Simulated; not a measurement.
Crystal: RhO2.

```
Rh O
1.0
     0.00000    2.39676    2.39676
     2.39676    0.00000    2.39676
     2.39676    2.39676    0.00000
Rh O
1 2
Direct
  0.00000 0.00000 0.00000
  0.25000 0.25000 0.25000
  0.75000 0.75000 0.75000
```

The cell comes from a database or a generator and needn't be the stable form of this composition.

| Quantity | Value |
| --- | --- |
| Program | unnamed code |
| Task | relaxation of cell and atoms |
| Functional | RPBE |
| Potentials or basis | built-in PAW |
| Cutoff | 420 eV (not typed: the program's choice for these potentials) |
| k mesh | 10 × 10 × 10 |
| Occupations | fermi-dirac, width 0.05 eV |
| Spin | no spin polarisation |

At the start: volume 9.18 Å³/atom.

Question: How do energy, volume and symmetry change on relaxing?

Answer: It ends after 8 steps and the volume is 10.10 Å³/atom (+10.0 %); space group Fm-3m (No. 225, to 0.05 Å).

Step by step:
| step | energy change (eV) | largest force (eV/Å) | volume (Å³) |
| --- | --- | --- | --- |
| 1 | 0.0000 | 0.0000 | 27.54 |
| 2 | -0.1881 | 0.0000 | 29.56 |
| 3 | -0.1947 | 0.0000 | 30.07 |
| 4 | -0.1945 | 0.0000 | 30.15 |
| 5 | -0.2154 | 0.0000 | 30.15 |
| 6 | -0.2153 | 0.0000 | 30.28 |
| 7 | -0.2152 | 0.0000 | 30.29 |
| 8 | -0.2161 | 0.0000 | 30.29 |

Final structure:
```
Rh O
1.0
     0.00000    2.47417    2.47417
     2.47417    0.00000    2.47417
     2.47417    2.47417    0.00000
Rh O
1 2
Direct
  0.00000 0.00000 0.00000
  0.25000 0.25000 0.25000
  0.75000 0.75000 0.75000
```

Caveat: the plane-wave basis is chosen anew once the cell has moved, so the energies of steps on either side of that aren't comparable; the pressure holds a Pulay correction of +0.8 GPa for the finite cutoff; an odd number of electrons without spin polarisation forces a metal; a magnetic or distorted state may lie lower; the PAW data sets come from PBE, with cores solved anew for the run's functional, which leaves a small shift of forces and pressure.

Timing: the RPBE cell relaxation behind this (3 atoms in its input) needed 3 s (wall time) on 2 threads of AMD EPYC 9R45 (Zen 5), with a peak memory of 0.39 GiB. Command: `dft run input.yaml --threads 2 --pin off --max-ram 5632MiB --backend cpu --events-out ev --progress --plain --runs-dir out`. The host was shared, and the program was a development build.
